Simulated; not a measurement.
Rb2S built on the antifluorite prototype, relaxed with r2SCAN: the symmetry is Fm-3m (No. 225, cubic); a = 7.769 Å in the conventional setting, 39.08 Å³ an atom. S has 8 Rb at 3.36 Å; Rb has 4 S at 3.36 Å. One-shot G0W0@PBE in a PAW code on a 4×4×4 mesh (contour deformation, no spin-orbit coupling), from a PBE gap of 2.015 eV over the mesh points (the G0W0 gap is indirect on the mesh); the number N of bands summed and the screening cutoff rise together. Spin-unpolarised throughout; all numbers are computed.

```csv
N,cutoff (eV),1000/N,G0W0 gap (eV)
202,80,4.950,3.282
452,140,2.212,3.421
```

Problem. Lay a straight line in 1000/N through these rows.

Solution. The slope is -0.0508 eV per unit of 1000/N and the intercept 3.533 eV.

Problem. Predict the gap at N = 822 (210 eV).

Solution. 3.533 + (-0.0508) × 1.217 = 3.471 eV; the run gives 3.480 eV, +0.009 eV from the line.

Problem. With that run's result added, what limit do the last two rows suggest?

Solution. Their slope is (3.480 − 3.421)/(1.217 − 2.212) = -0.0593, which meets 1/N = 0 at 3.55 eV, against 3.533 eV from the first line. The slope steepens, so 1/N isn't yet asymptotic and the true limit probably lies higher still; the k mesh isn't extrapolated.

Run times: 3 timed runs behind this (inputs of 3 atoms) needed 25 s to 15 min of wall time each, on 2 threads of Arm Neoverse V2. Launch command: `dft run input.yaml --threads 2 --pin off --max-ram 3686MiB --backend cpu --events-out ev --progress --plain --runs-dir out`. The hosts were shared, and the program was a development build.
